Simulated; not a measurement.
Method: DFT PBE, scalar-relativistic, plane waves, PAW. All cells share a 420 eV cutoff and Γ-centred k meshes spaced at most about 0.3 Å⁻¹ (about 0.25 or finer for metals, 2π included). No spin polarisation.

Each guess is relaxed in cell and atoms at zero pressure, on a coarse mesh first where it starts far from rest and then on a converged one. The steps can't lower the symmetry of the start, but it can rise. Energies are static (0 K, no zero-point motion).

Two unrelaxed guesses for ScB₂Sb₃:

Guess 1.

Space group P6/mmm (No. 191). a = 6.027 Å, b = 6.027 Å, c = 3.713 Å, α = 90.00°, β = 90.00°, γ = 120.00°
```json
{"atom": "Sc", "site": "1a", "symmetry": "6/mmm", "x": "0.0000", "y": "0.0000", "z": "0.0000"}
{"atom": "B", "site": "2c", "symmetry": "-6m2", "x": "0.3333", "y": "0.6667", "z": "0.0000"}
{"atom": "Sb", "site": "3g", "symmetry": "mmm", "x": "0.5000", "y": "0.0000", "z": "0.5000"}
```

Guess 2.

Space group P4/mmm (No. 123). a = 3.396 Å, b = 3.396 Å, c = 10.281 Å, α = 90.00°, β = 90.00°, γ = 90.00°
```csv
atom,site,symmetry,x,y,z
Sc,1c,4/mmm,0.5000,0.5000,0.0000
B,2h,4mm,0.5000,0.5000,0.3248
Sb,2g,4mm,0.0000,0.0000,0.8391
Sb,1b,4/mmm,0.0000,0.0000,0.5000
```

Question: Do they relax into the same structure? If not, which is lower?

Answer: No. Guess 2 ends lower, by 106 meV/atom. Guess 1: P6/mmm at 19.5 Å³/atom → P6/mmm at 20.0 Å³/atom; Guess 2: P4/mmm at 19.8 Å³/atom → P4/mmm at 21.0 Å³/atom. The shortest distance is 2.50 Å (B–Sb) in the end of guess 1 and 2.29 Å (Sc–B) in the end of guess 2. End of guess 1. Conventional cell: a = 6.425 Å, c = 3.356 Å. Around Sc lie 2 Sc at 3.36 Å, 12 Sb at 3.62 Å and 6 B at 3.71 Å; B has 6 Sb at 2.50 Å, 2 B at 3.36 Å, 3 Sc at 3.71 Å and 3 B at 3.71 Å; around Sb lie 4 B at 2.50 Å, 6 Sb at 3.21–3.36 Å and 4 Sc at 3.62 Å. End of guess 2. Conventional cell: a = 3.399 Å, c = 10.906 Å. Sc has 2 B at 2.29 Å and 8 Sb at 3.34 Å; B has 1 Sc at 2.29 Å and 4 Sb at 2.40 Å; around Sb on a site of symmetry 4mm lie 4 B at 2.40 Å, 1 Sb at 3.14 Å and 4 Sc at 3.34 Å; 1 more site not described.

Ends held by symmetry can be saddle points. Neither end is the lowest form computed: that has space group Pm (No. 6) and lies 276 meV/atom below the better end. Even the lowest of the cells shown lies +0.67 eV/atom against the elements. These runs have no spin–orbit coupling, which can matter for Sb. Some structure types and database cells were kept out of the candidates from the start, so a known form may be missing.
